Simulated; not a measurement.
Charge transition levels of Sb started on a B site in zincblende BN

Supercell of 64 atoms (a = 7.212 Å, b = 7.212 Å, c = 7.212 Å, α = 90.00°, β = 90.00°, γ = 90.00°), the single k point (¼, ¼, ¼) without its symmetry partners, the program with PAW and plane waves, without spin–orbit coupling. Each charge state was relaxed with PBEsol; other functionals are single points on PBEsol atoms; where several starts ran, each row takes the lowest. The valence top and gap of the host come from its small cell on a dense mesh, with the band extrema sought between the mesh points, lined up by the mean potential. Energies hold the monopole and alignment terms (assumed dielectric constant 7.1) and put the Fermi level at the host's valence top.

PBEsol (host gap 4.30 eV):

```tsv
charge	energy less that of q = +2 (eV)	moment (μB)	nearest atoms to the placed atom or the middle of the vacant sites (Å)
+2	0.000	0 (no spin)	N 1.86, N 1.86, N 1.86, N 1.86
+1	3.231	1.0	N 1.90, N 1.90, N 1.90, N 1.92
0	7.039	0 (no spin)	N 1.92, N 1.92, N 1.92, N 1.98
−1*	12.532	1.0	N 1.94, N 1.94, N 1.97, N 1.99
```

Where do the PBEsol transition levels lie? A level (q/q′) is [E(q′) − E(q)]/(q − q′).

Among the charges computed, from the valence top: (+2/+1) at 3.23 eV; (+1/0) at 3.81 eV; (0/−1) at 5.49 eV (with a starred state), above the gap.

HSE06 (host gap 5.80 eV):

```tsv
charge	energy less that of q = +2 (eV)	moment (μB)	nearest atoms to the placed atom or the middle of the vacant sites (Å)
+2	0.000	0 (no spin)	N 1.86, N 1.86, N 1.86, N 1.86
+1	4.284	1.0	N 1.90, N 1.90, N 1.90, N 1.92
0	9.222	0 (no spin)	N 1.92, N 1.92, N 1.92, N 1.98
−1	15.866	1.0	N 1.94, N 1.94, N 1.97, N 1.99
```

Where do the HSE06 transition levels lie? A level (q/q′) is [E(q′) − E(q)]/(q − q′).

Among the charges computed, from the valence top: (+2/+1) at 4.28 eV; (+1/0) at 4.94 eV; (0/−1) at 6.64 eV, above the gap.

By HSE06 the formation energies against the elements at the valence top are 7.78 eV (q = +2), 12.07 eV (q = +1), 17.01 eV (q = 0), 23.65 eV (q = −1). Which of these states is stable with the Fermi level 4.35 eV above the valence top?

E(q) + q·E_F gives 16.48 eV (q = +2), 16.42 eV (q = +1), 17.01 eV (q = 0), 19.30 eV (q = −1), so q = +1.

* the charge sits partly or wholly in a band of the host, so this cell can't place a level with this state, and a match or miss with it says little.

A level within a few tenths of an eV of an edge may be shallow, or near the edge only because that functional's gap is too small. A cell of this size at one k point can't place a shallow carrier.

Semilocal functionals tend to spread a hole or an electron that a hybrid traps, and a hybrid on PBEsol atoms lacks the distortion that traps it.

The alignment term reaches 0.90 eV here, and the levels are uncertain by a good part of that.

By PBEsol the host's top filled band at this k point lies 0.38 eV below the valence top and its lowest empty band 1.15 eV above the conduction edge. A charge in those bands shifts the levels by as much, and the point-charge term doesn't apply to it.

A level outside the gap means that one of its two charge states isn't stable for a Fermi level in the gap, in this cell.

Wall times, where recorded: PBEsol single point (3 runs, 2 to 12 atoms), 0.5 to 3.6 s each on 7 to 8 threads, plus one NVIDIA GB300 GPU for 2 of the runs; PBEsol relaxation (4 runs, 64 atoms), 14 to 50 s each on 7 threads; HSE06 single point (7 runs, 2 to 64 atoms), 15 s to 12 min each on 7 to 8 threads, plus one NVIDIA GB300 GPU for 2 of the runs. They ran on 7 to 8 threads of Arm Neoverse V2 (where recorded), plus one NVIDIA GB300 GPU for 4 of the runs. Launch command of the longest: `dft run in.yaml --threads 8 --pin off --max-ram 118750MiB --runs-dir r --events-out ev --progress --plain --backend cuda --devices 0,`. This isn't a like-for-like benchmark. Some machines were shared, and the program was a development build.
